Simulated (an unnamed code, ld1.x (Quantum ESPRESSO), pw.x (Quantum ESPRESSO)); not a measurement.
Cs (Z = 55): does the TM potential hold in the solid?

ld1.x (Quantum ESPRESSO) 7.5 input, shortened:

```
&input
   title='Cs', zed=55., rel=1, dft='PBE', iswitch=3,
   config='[Xe] 5d0 6s1 6p0'
 /
 &inputp
   pseudotype=2, tm=.true., lloc=0,
   nlcc=.true., new_core_ps=.true., rcore=2.40
 /
3
6P  2  1   0.00   0.00  3.90  3.90  0.0
5D  3  2   0.00   0.00  4.20  4.20  0.0
6S  1  0   1.00   0.00  4.20  4.20  0.0
 &test
   configts(1)='5d0 6s1 6p0'
 /
```

Atomic tests: cutoffs needed: 6 Ry and 6 Ry (the cutoffs (Ry, on a coarse ladder) from which the occupation-weighted sum of valence levels, in a spherical-Bessel basis at the reference potential, stays within 10 and 1 mRy of its value at 400 Ry); ghost test: ghost state, extra bound levels that the all-electron valence spectrum of the same l lacks: p at -36.8 eV; a true bound ghost makes a file unfit for plane-wave use (spherical-Bessel basis up to 400 Ry, 20 bohr box); largest excitation error: -7.3 meV (all-electron minus pseudo) for 5d1 6s0 6p0, out of 4 test configurations.

Crystal test: fcc Cs in pw.x 7.5, no spin, 8³ k-points, Fermi–Dirac smearing 0.01 Ry, cutoffs 50/200 Ry. The reference is all-electron LAPW (unnamed code) with the same functional, mesh and smearing; V0 and B0 come from Birch–Murnaghan fits to the pressures at five volumes. Errors are pseudo minus all-electron; Δ is the rms difference of the E(V) curves that follow from these fits, minima aligned, over ±6 % about the mean V0. Mesh and smearing are coarse, so the numbers serve the comparison and aren't converged zero-temperature values; the lattice is a test structure that the element need not adopt.

All-electron: a0 = 7.776 Å (V0 = 117.54 Å³/atom), B0 = 1.9 GPa.

Problem. How far does the potential miss the all-electron equation of state?

Solution. mean pressure error (GPa): -0.06. The pressure does not cross zero within the volumes sampled, so no fit is given. This is a poor potential for the solid. The pseudo pressure rises with volume over the whole range, a mechanical instability. Note: ghost state, extra bound levels that the all-electron valence spectrum of the same l lacks: p at -36.8 eV. A true bound ghost makes a file unfit for plane-wave use.

```json
{"V (Å³/atom)": "111.667", "P all-electron (GPa)": "0.11", "P pseudo (GPa)": "-0.07"}
{"V (Å³/atom)": "114.605", "P all-electron (GPa)": "0.05", "P pseudo (GPa)": "-0.06"}
{"V (Å³/atom)": "117.544", "P all-electron (GPa)": "-0.00", "P pseudo (GPa)": "-0.05"}
{"V (Å³/atom)": "120.483", "P all-electron (GPa)": "-0.04", "P pseudo (GPa)": "-0.05"}
{"V (Å³/atom)": "123.421", "P all-electron (GPa)": "-0.08", "P pseudo (GPa)": "-0.04"}
```

Problem. At the middle volume, how do free energy and pressure move when the wave cutoff is lowered (ecutrho kept at four times it)?

Solution.

```tsv
cutoff (Ry)	shift of F (meV/atom)	shift of P (GPa)
22	+76.8	-0.10
30	+6.7	-0.01
40	+4.5	+0.00
```

The run at the middle volume (29 k-points, 7 iterations) took about 12 s on one core of a shared host (Neoverse-V1, 32 threads, 247 GiB, load 13).
